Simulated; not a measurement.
## One structure, 3 elements: VH, NbH, TaH

Plane-wave DFT with scalar-relativistic PAW potentials, cutoff 420 eV, Γ-centred meshes chosen by cell and gap, Gaussian smearing with energies taken to zero width. Every cell was relaxed (cell and atoms) in a run of its own, within the symmetry of its start. Functional: PBE.

All members share space group P4/nmm and the same sites; only the element on one set of sites changes (V, Nb, Ta). Members needn't be the stable form of their composition. Energies over the elements, where given, are against the elements' standard states in the same functional (H₂, N₂, O₂ and halogens uncorrected, Hg as a solid). The first member:

Space group P4/nmm:1 (No. 129). a = 3.153 Å, b = 3.153 Å, c = 3.178 Å, α = 90.00°, β = 90.00°, γ = 90.00°
```json
{"atom": "V", "site": "2c", "symmetry": "4mm", "x": "0.0000", "y": "0.5000", "z": "0.2659"}
{"atom": "H", "site": "2a", "symmetry": "-4m2", "x": "0.0000", "y": "0.0000", "z": "0.0000"}
```

How do size, gap and binding change down the group?

```tsv
compound	V (Å³/atom)	a (Å)	c (Å)	energy over elements (eV/atom)
VH	7.90	3.153	3.178	-0.184
NbH	10.44	3.451	3.505	-0.209
TaH	10.38	3.388	3.619	-0.153
```

Over the series the volume has no steady trend down the group (least for V); all are metallic on the mesh; binding against the elements is strongest for Nb. Ta is no larger than Nb here (10.38 against 10.44 Å³/atom), as one expects from the lanthanide contraction and relativistic shrinking of 6s.

Spin-orbit coupling is left out, which matters for the bands of heavy elements.

Cost: 7 timed runs behind this took 4.1 s to 2.9 min of wall time each (median 5.4 s), on one thread of various AMD EPYC, Arm Neoverse and Intel Xeon processors (where recorded). Launch command of the longest: `dft run input.yaml --threads 1 --pin off --max-ram 2560MiB --backend cpu --events-out ev --progress --plain --runs-dir out`. Some hosts were shared with other jobs. The program was a development build.
